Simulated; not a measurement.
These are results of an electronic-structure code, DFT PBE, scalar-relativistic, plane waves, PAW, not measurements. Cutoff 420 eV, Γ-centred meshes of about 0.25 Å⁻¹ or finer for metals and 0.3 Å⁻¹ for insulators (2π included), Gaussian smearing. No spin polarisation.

Relaxed structures of SiGe₆, with energies over the first row. Coordination counts Ge atoms around Si (those within 1.25 times the shortest such distance or 1.15 times the sum of covalent radii, 1.27 where that leaves under three; a plus sign parts nearer from farther groups).

```
#      form                 sites  V (Å³/atom)  coordination  ΔE (meV/atom)
1       R-3    Si 6c; Ge 18f, 18f         23.3          Si 3              0
2  I4_1/amd  Si 4a; Ge 8e, 8e, 8e         23.3          Si 4              3
```

A further structure, relaxed alike:

```cif
data_structure
_symmetry_space_group_name_H-M 'P 1'
_symmetry_Int_Tables_number 1
_cell_length_a 5.4459
_cell_length_b 5.4459
_cell_length_c 5.8284
_cell_angle_alpha 90.000
_cell_angle_beta 90.000
_cell_angle_gamma 125.288
_cell_volume 141.10
loop_
_atom_site_label
_atom_site_type_symbol
_atom_site_fract_x
_atom_site_fract_y
_atom_site_fract_z
_atom_site_occupancy
Si1 Si 0.50000 0.50000 0.50000 1
Ge1 Ge 0.29542 0.70458 0.77682 1
Ge2 Ge 0.70458 0.29542 0.77682 1
Ge3 Ge 0.70458 0.29542 0.22318 1
Ge4 Ge 0.29542 0.70458 0.22318 1
Ge5 Ge 0.00000 0.00000 0.73218 1
Ge6 Ge 0.00000 0.00000 0.26782 1
```

Question: Place it among the others.

Answer: It is the highest, 301 meV/atom above row 1, with space group Cmmm (No. 65) and 20.2 Å³/atom. Counting Ge atoms around Si, this cell has Si 4+4 and row 1 has Si 3. Si is surrounded by 4 Ge at 2.55 Å and 4 Ge at 2.84 Å; Ge on a site of symmetry m has 1 Si at 2.55 Å, 3 Ge at 2.60–2.65 Å, 1 Ge at 2.87 Å and 3 Ge at 3.20–3.23 Å; Ge on a site of symmetry mm2 has 1 Ge at 2.71 Å, 2 Si at 2.84 Å, 2 Ge at 2.87 Å and 5 Ge at 3.12–3.20 Å.

The k mesh leaves some 4 meV/atom of noise in the energy of each metallic cell. With atoms moved at random, row 1 came back. Row 2 and the further cell had no clear such test and can be saddle points.

Cost: 3 of the runs behind this (PBE cell relaxation; inputs of 7 to 14 atoms) took 6.9 to 17 min of wall time each, on one thread of Arm Neoverse V2. Launch command: `dft run input.yaml --threads 1 --pin off --max-ram 2560MiB --backend cpu --events-out ev --progress --plain --runs-dir out`. The hosts were shared with other jobs. The program was a development build.
